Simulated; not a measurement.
# Si (square sheet): a single-point run

Aim: a sound single-point run of Si (square sheet).

Method: Kohn-Sham DFT, with the functional, basis and potentials that each input names (as first typed).

### Step 1. The system as given

Symmetry: P4/mmm, No. 123, tetragonal system. Conventional cell: a = 2.334 Å, b = 2.334 Å, c = 16.000 Å, α = 90.00°, β = 90.00°, γ = 90.00°. Si (site symmetry 4/mmm) is surrounded by 4 Si at 2.33 Å.

Coordinates:

```cif
data_structure
_symmetry_space_group_name_H-M 'P 1'
_symmetry_Int_Tables_number 1
_cell_length_a 2.3345
_cell_length_b 2.3345
_cell_length_c 16.0000
_cell_angle_alpha 90.000
_cell_angle_beta 90.000
_cell_angle_gamma 90.000
_cell_volume 87.20
loop_
_atom_site_label
_atom_site_type_symbol
_atom_site_fract_x
_atom_site_fract_y
_atom_site_fract_z
_atom_site_occupancy
Si1 Si 0.00000 0.00000 0.50000 1
```

### Step 2. The run

Contents of input.yaml:

```yaml
crystal:
  lattice:
    - [2.334485534, 0.0, 0.0]
    - [0.0, 2.334485534, 0.0]
    - [0.0, 0.0, 16.0]
  atoms:
    - { symbol: Si, position: [0.0, 0.0, 0.5] }
kpoints:
  mp_grid: { grid: [17, 17, 1] }
  band_path:
    path:
      - [0.0, 0.0, 0.0]
      - [0.0, 0.5, 0.0]
      - [0.5, 0.5, 0.0]
      - [0.0, 0.0, 0.0]
      - [0.0, 0.0, 0.5]
      - [0.0, 0.5, 0.5]
      - [0.5, 0.5, 0.5]
      - [0.0, 0.0, 0.5]
      - [0.0, 0.5, 0.0]
    npoints: 8
scf:
  occupations: { method: fermi_dirac, width: 0.05 }
  max_iter: 100
hamiltonian:
  xc: pbe
  pseudopotentials: { kind: paw }
  hubbard: { sites: [{ species: Si, l: p, u_eff: 40.0 }] }
output:
  forces: true
  stress: true
  eigenvalues: true
efield:
  axis: 3
  amplitude: 0
  dipole_correction: true
```

Launch:

```sh
> dft run input.yaml --threads 2 --pin off --max-ram 4096MiB --backend cpu --events-out ev --progress --plain --runs-dir out
```

Q: Will this input give a usable result? If not, why, and what should change?

The run converged and reported no error, with warnings (filled band counts differ across k points, negative dielectric reading, vacuum density over bound). Its log warns: «efield: at this solve's end the planar-averaged density reaches 1.52e-5 e/Å³ inside the ramp window [0.8875, 0.1125] (bound 1e-5 e/Å³) ...»

In the input, hamiltonian.hubbard.sites is [{species: Si, l: p, u_eff: 40.0}]. The U is far outside the few eV that correlated shells need; it reshapes the shell's occupations.

Run again and compare: delete hamiltonian.hubbard.sites.

Timing: of two timed runs behind this, the shorter needed 6.9 s of wall time and the longer 31 s, on 2 threads of Intel Xeon at 2.5 GHz (Skylake/Cascade Lake). The hosts were shared, and the program was a development build.
